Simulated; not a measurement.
One structure, 3 elements: Be3C, Be3Si, Be3Sn

Plane-wave DFT with scalar-relativistic PAW potentials, cutoff 420 eV, Γ-centred meshes chosen by cell and gap, Gaussian smearing with energies taken to zero width. Every cell was relaxed (cell and atoms) in a run of its own, within the symmetry of its start. Functional: PBE.

All members share space group Fm-3m and the same sites; only the element on one set of sites changes (C, Si, Sn). Members needn't be the stable form of their composition. Energies over the elements, where given, are against the elements' standard states in the same functional (H₂, N₂, O₂ and halogens uncorrected, Hg as a solid). The first member:

Space group Fm-3m (No. 225). a = 4.974 Å, b = 4.974 Å, c = 4.974 Å, α = 90.00°, β = 90.00°, γ = 90.00°
```csv
atom,site,symmetry,x,y,z
Be,4b,m-3m,0.5000,0.0000,0.0000
Be,8c,-43m,0.2500,0.7500,0.7500
C,4a,m-3m,0.0000,0.0000,0.0000
```

```tsv
compound	V (Å³/atom)	a (Å)	energy over elements (eV/atom)
Be3C	7.69	4.974	1.124
Be3Sn	13.28	5.967	0.769
```

Problem. Predict the member with Si.

Solution. V (Å³/atom) 9.88, a (Å) 5.407, energy over elements (eV/atom) 0.451. Interpolating linearly in period between C and Sn would give 9.56 Å³/atom (3.3 % too small), with 1.006 eV/atom over the elements. Over the whole series the volume grows at each step down the group; all are metallic on the mesh; none is bound against its elements in this structure, and Si comes closest.

Cost: 7 timed runs behind this (inputs of 2 to 4 atoms) took 1.4 to 18 s of wall time each (median 5.8 s), on one thread of various Arm Neoverse and Intel Xeon processors (where recorded). Launch command of the longest: `dft run input.yaml --threads 1 --pin off --max-ram 2560MiB --backend cpu --events-out ev --progress --plain --runs-dir out`. Some hosts were shared with other jobs. The program was a development build.
